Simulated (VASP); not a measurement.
# NbAs: heating by molecular dynamics

NbAs, I4_1md (no. 109), 8 atoms in the cell. PBE, molecular dynamics; PAW potentials Nb_pv, As (PBE set).

Ensemble: ramp; Target temperature (K): 300; Final target temperature (K): 800; Thermostat: Langevin, friction 10/ps.

## Input

INCAR:
```
SYSTEM = NbAs
GGA      = PE             ! functional
PREC     = Normal         ! precision mode
ENCUT    = 210            ! plane-wave cutoff, eV
EDIFF    = 1E-5           ! SCF threshold, eV
NELMIN   = 4            
NELM     = 60             ! most SCF steps
ALGO     = Fast           ! electronic algorithm
LREAL    = Auto         
LASPH    = .TRUE.         ! aspherical terms in the spheres
ISMEAR   = -1             ! smearing method
SIGMA    = 0.05           ! smearing width, eV
ISYM     = 0            
LWAVE    = .FALSE.        ! write WAVECAR
LCHARG   = .FALSE.        ! write CHGCAR
IBRION   = 0              ! ionic algorithm
NSW      = 287            ! ionic steps
POTIM    = 3.0            ! step
TEBEG    = 300          
TEEND    = 800          
ISIF     = 2              ! what is computed and relaxed
RANDOM_SEED= 880318 0 0   
MDALGO   = 3            
LANGEVIN_GAMMA= 10 10        
KPAR     = 4             
```

KPOINTS:
```
k-points
0
Monkhorst-Pack
  4 4 1
```

POSCAR:
```
NbAs
1.0
    3.4517000000      0.0000000000      0.0000000000
    0.0000000000      3.4517000000      0.0000000000
    0.0000000000      0.0000000000     11.6800000000
Nb As
4 4
Direct
    0.0000000000      0.5000000000      0.7500000000
    0.5000000000      0.5000000000      0.0000000000
    0.5000000000      0.0000000000      0.2500000000
    0.0000000000      0.0000000000      0.5000000000
    0.0000000000      0.5000000000      0.1660000000
    0.0000000000      0.0000000000      0.9160000000
    0.5000000000      0.0000000000      0.6660000000
    0.5000000000      0.5000000000      0.4160000000
```

Commands:
```
cat potpaw_PBE.64/Nb_pv/POTCAR potpaw_PBE.64/As/POTCAR > POTCAR
mpirun -np 4 vasp_std > vasp.out
```

## Result

- Mean temperature (K): 444
- Rise of the mean potential energy above the start (meV/atom): 46.8
- Mean pressure (GPa): 5.01
- Electronic steps per ionic step after the first: 6.7

Course of the run:

| Time (fs) | Temperature (K) | Potential energy less the first (meV/atom) |
|---|---|---|
| 3 | 297 | 0.0 |
| 69 | 223 | 24.4 |
| 132 | 345 | 13.1 |
| 198 | 286 | 49.2 |
| 270 | 403 | 30.2 |
| 336 | 359 | 16.9 |
| 399 | 416 | 43.3 |
| 465 | 404 | 54.6 |
| 528 | 456 | 79.8 |
| 594 | 564 | 101.7 |
| 666 | 609 | 75.3 |
| 732 | 432 | 48.6 |
| 795 | 647 | 42.3 |
| 861 | 569 | 62.1 |

REPORT:
```
MDALGO =   3
        LANGEVIN_GAMMA =    10.000   10.000
               SCALING =       0
                 CNEXP =     9.000   14.000
           RANDOM_SEED =            880318                0                0

   original number of atomic DOF:         24
   number of independent constraints:      0
   number of active DOF:                  24

========================================
         MD step No.       1
========================================

  Atomic velocities initialized by STEP_tb

  >Energies
                    E_tot             E_pot             E_kin               EPS                ES
   e_b>   -0.64183134E+02   -0.64490099E+02    0.30696534E+00    0.00000000E+00    0.00000000E+00

  >Temperature
               T_sim     T_inst
   tmprt>    301.742    296.847

           RANDOM_SEED =            880318               96                0

[... steps left out ...]

========================================
         MD step No.     287
========================================

  >Energies
                    E_tot             E_pot             E_kin               EPS                ES
   e_b>   -0.63405388E+02   -0.63993519E+02    0.58813026E+00    0.00000000E+00    0.00000000E+00

  >Temperature
               T_sim     T_inst
   tmprt>    800.000    568.744

           RANDOM_SEED =            880318            13824                0
```

OSZICAR:
```
N       E                     dE             d eps       ncg     rms          rms(c)
DAV:   1     0.386568742026E+03    0.38657E+03   -0.19287E+04   656   0.885E+02
DAV:   2    -0.357945052220E+02   -0.42236E+03   -0.41065E+03   696   0.370E+02
DAV:   3    -0.672394497353E+02   -0.31445E+02   -0.29932E+02   840   0.840E+01
DAV:   4    -0.684112322362E+02   -0.11718E+01   -0.11534E+01   800   0.171E+01
DAV:   5    -0.684436862026E+02   -0.32454E-01   -0.32234E-01   816   0.255E+00    0.462E+01
RMM:   6    -0.643001480262E+02    0.41435E+01   -0.15698E+01   709   0.181E+01    0.151E+01
RMM:   7    -0.647293353371E+02   -0.42919E+00   -0.92154E+00   747   0.968E+00    0.671E+00
RMM:   8    -0.648075031010E+02   -0.78168E-01   -0.10606E+00   795   0.339E+00    0.717E+00
RMM:   9    -0.653563124677E+02   -0.54881E+00   -0.13934E+00   765   0.363E+00    0.666E+00
RMM:  10    -0.671441001320E+02   -0.17878E+01   -0.36541E+00   885   0.541E+00    0.125E+01
RMM:  11    -0.651999265645E+02    0.19442E+01   -0.22192E+00   878   0.560E+00    0.762E+00
RMM:  12    -0.645523517332E+02    0.64757E+00   -0.11638E+01   932   0.114E+01    0.227E+00
[... left out ...]
[... last step whole ...]
       N       E                     dE             d eps       ncg     rms          rms(c)
DAV:   1    -0.639883931316E+02   -0.64172E-02   -0.81081E-02   782   0.600E+00    0.201E-01
RMM:   2    -0.639925389490E+02   -0.41458E-02   -0.44784E-02   619   0.139E+00    0.110E-01
RMM:   3    -0.639933559161E+02   -0.81697E-03   -0.74171E-03   680   0.566E-01    0.458E-02
RMM:   4    -0.639934976250E+02   -0.14171E-03   -0.14720E-03   769   0.228E-01    0.532E-02
RMM:   5    -0.639935093630E+02   -0.11738E-04   -0.36614E-04   726   0.122E-01    0.330E-02
RMM:   6    -0.639935169777E+02   -0.76147E-05   -0.11069E-04   567   0.557E-02    0.221E-02
RMM:   7    -0.639935186337E+02   -0.16560E-05   -0.25780E-05   397   0.359E-02
    287 T=   569. E= -.63405388E+02 F= -.63993519E+02 E0= -.63993123E+02  EK= 0.58813E+00 SP= 0.00E+00 SK= 0.00E+00
```

Limits: 861 fs of 8 atoms are too short for converged averages; the cell is only 3.5 Å across, so each atom moves in step with near copies of itself.

VASP 6.6.1 took 916 s on 4 cores (Intel Xeon Platinum 8259CL @ 2.50GHz (Skylake/Cascade Lake)), a shared host.
